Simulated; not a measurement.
Method: DFT PBE, scalar-relativistic, plane waves, PAW. All cells share a 420 eV cutoff and Γ-centred k meshes spaced about 0.3 Å⁻¹ or finer (0.25 for metals, 2π included). No spin polarisation.

Temperature and zero-point effects are left out.

Two relaxed structures of HPbNO₄:

1. Space group P1 (No. 1), triclinic, a = 3.857 Å, b = 4.338 Å, c = 5.984 Å, α = 81.9°, β = 83.3°, γ = 87.7°. H has 1 O at 0.99 Å, 1 O at 1.88 Å, 1 O at 2.17 Å, 1 N at 2.57 Å, 1 O at 2.62 Å and 2 Pb at 2.72–2.74 Å; Pb has 2 O at 2.09–2.10 Å, 2 O at 2.30 Å, 1 O at 2.51 Å, 2 H at 2.72–2.74 Å and 1 N at 2.75 Å; N has 2 O at 1.22–1.26 Å, 1 H at 2.57 Å and 1 Pb at 2.75 Å; O on its first site has 2 Pb at 2.09–2.10 Å; around O on its second site lies 1 N at 1.22 Å; 2 more sites not described.

2. Space group I-4 (No. 82), tetragonal, a = 4.895 Å, c = 6.456 Å. Around H lie 4 O at 1.71 Å, 4 N at 2.93 Å and 4 Pb at 2.93 Å (long contacts); around Pb lie 8 O at 2.54–2.67 Å and 4 H at 2.93 Å; around N lie 4 O at 1.40 Å; around O lie 1 N at 1.40 Å, 1 H at 1.71 Å, 3 O at 2.28–2.30 Å, 2 Pb at 2.54–2.67 Å and 2 O at 2.67 Å.

**Question.** Which is lower in energy, and by how much?

**Answer.** Cell 1 is lower, by 0.33 eV/atom. Cell 1 has space group P1 (No. 1), 14.1 Å³/atom and a gap of 0.21 eV on its mesh; cell 2 has space group I-4 (No. 82), 11.1 Å³/atom and a gap of 2.89 eV. Counting O atoms around H, N and Pb (those within 1.25 times the shortest such distance or 1.15 times the sum of covalent radii; a plus sign parts nearer from farther groups; the shortest distance is added where it is long for a bond), cell 1 has H 1, Pb 2+2+1, N 2 and cell 2 has H 4 from 1.7 Å, Pb 8 from 2.5 Å, N 4. The lower one is the more open, so pressure narrows the difference. Both come from trial cells of a structure search.

These runs have no spin–orbit coupling, which can matter for Pb. Kohn–Sham gaps at this level usually fall short of measured ones. The missing spin–orbit coupling can work the other way here. With hydrogen, zero-point motion can shift such differences by 10 meV/atom or more. Small gaps are read on the mesh alone, and bands can cross between its points. With atoms moved at random, cell 1 came back, yet its phonons dip to 15i cm⁻¹, so its stability is open. Other cells relaxed within their symmetry can be saddle points.

Wall-clock times, where recorded: PBE cell relaxation (2 runs, 7 atoms), 58 s to 8.5 min each on one thread; PBE phonon run, 16 min on 3 threads. They ran on Intel Xeon 6975P-C (Granite Rapids). Launch command of the longest: `dft run input.yaml --threads 3 --pin off --max-ram 7680MiB --backend cpu --events-out ev --progress --plain --runs-dir out`. The times give a sense of scale, and aren't a controlled comparison. The hosts were shared with other jobs. The program was a development build.
